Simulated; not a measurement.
Theory: DFT PBE, scalar-relativistic, plane waves, PAW. Cutoff 420 eV, Γ-centred meshes of about 0.25 Å⁻¹ or finer for metals and 0.3 Å⁻¹ for insulators (2π included), Gaussian smearing. Collinear spin where magnetic atoms keep a moment.

Temperature and zero-point effects are left out.

Two relaxed structures of Li₂HRh₂:

1. (ferromagnetic moments up to 0.3 μB)

Space group Cmmm (No. 65). a = 5.317 Å, b = 8.109 Å, c = 2.664 Å, α = 90.00°, β = 90.00°, γ = 90.00°
```csv
atom,site,symmetry,x,y,z
Li,4i,m2m,0.5000,0.2498,0.0000
H,2b,mmm,0.5000,0.0000,0.0000
Rh,4h,2mm,0.7597,0.0000,0.5000
```

2. (no moments)

Space group R-3m:H (No. 166). a = 2.698 Å, b = 2.698 Å, c = 27.187 Å, α = 90.00°, β = 90.00°, γ = 120.00°
```csv
atom,site,symmetry,x,y,z
Li,6c,3m,0.3333,0.6667,0.7904
H,3b,-3m,0.6667,0.3333,0.8333
Rh,6c,3m,0.0000,0.0000,0.7068
```

Task: Which would you expect to be lower, and how large is the difference?

Result: Cell 2 is lower, by 43 meV/atom. Cell 1 has space group Cmmm (No. 65), 11.5 Å³/atom and no gap on its mesh; cell 2 has space group R-3m (No. 166), 11.4 Å³/atom and no gap. Counting Li or Rh atoms around H (for each partner element, those within 1.25 times its shortest distance or 1.15 times the sum of covalent radii, where it is the nearest in units of that sum or under 1.3; a plus sign parts groups by distance over the sum of covalent radii), cell 1 has H 4+2 and cell 2 has H 6. Their magnetic states differ too. Both come from trial cells of a structure search.

With hydrogen, zero-point motion can shift such differences by 10 meV/atom or more. The magnetic state reached may not be the lowest. Trial moments fell under 0.15 μB along the way in R-3m; another start might hold them. Cells relaxed within their symmetry can be saddle points. Some structure types and database cells were kept out of the candidates from the start, so a known form may be missing.

Wall times with 5 atoms in the input, where recorded: PBE single point, 21 s; PBE cell relaxation (2 runs), 84 s to 2.5 min each. They ran on one thread of AMD EPYC 7R43 (Zen 3). Launch command: `dft run input.yaml --threads 1 --pin off --max-ram 2560MiB --backend cpu --events-out ev --progress --plain --runs-dir out`. This isn't a like-for-like benchmark. The hosts were shared with other jobs. The program was a development build.
